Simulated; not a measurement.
Two free-standing sheets computed with a plane-wave code: NiO2 (1T monolayer, relaxed with r2SCAN, a = 2.774 Å); TiO2 (2H monolayer, relaxed with r2SCAN, a = 2.863 Å). These are one-electron levels of isolated sheets against the vacuum level; interface dipoles and quasiparticle corrections are left out. All cells are spin-unpolarised, without nuclear motion, and some may be hypothetical.

```
 level  NiO2 valence top (eV)  NiO2 conduction bottom (eV)  TiO2 valence top (eV)  TiO2 conduction bottom (eV)
r2SCAN                  -8.75                        -6.92                  -8.94                        -7.40
 HSE06                  -9.90                        -6.65                  -9.76                        -7.10
  PBE0                 -10.30                        -6.30                 -10.17                        -6.74
```

(1) Work out the band offsets of the pair with HSE06.

(2) Which type of alignment is that, and where do carriers collect?

(3) What is the lattice mismatch?

(4) Do the edges of NiO2 straddle the water redox levels at pH 0, −4.44 and −5.67 eV?

Results:

(1) Valence offset: -9.76 − (-9.90) = 0.14 eV, with TiO2 on top. Conduction offset: |-6.65 − (-7.10)| = 0.45 eV, with TiO2 lower.

(2) Type I: both edges of TiO2 lie inside the gap of NiO2, so electrons and holes collect in TiO2. The levels disagree: r2SCAN type II, HSE06 type I, PBE0 type I.

(3) (2.863 − 2.774)/2.774 = +3.2 %, so a stack forms a moiré pattern or strains both layers.

(4) The conduction bottom, -6.65 eV, lies 2.21 eV below H⁺/H₂, and the valence top, -9.90 eV, 4.23 eV below O₂/H₂O: no.

Where an edge lies off the special points, it is a point of the mesh or the k point where a search put PBE's edge or least direct gap, reused for the other functionals, whose own edges may lie a little apart.

The meshes of the hybrids are coarse, so their gaps aren't converged to the digits shown.

Run times: 12 timed runs behind this (inputs of 3 atoms) took 3.6 to 47 s of wall time each (median 18 s), on 2 threads of AMD EPYC 7R13 (Zen 3), plus one NVIDIA H100 GPU for 8 of the runs. For example: PBE band structure (2 runs), 3.6 to 4.4 s each on 2 threads; HSE06 single point (2 runs), 46 to 47 s each on one NVIDIA H100 GPU, with 2 threads. The times give a sense of scale, and aren't a controlled comparison. The hosts were shared with other jobs. The program was a development build.
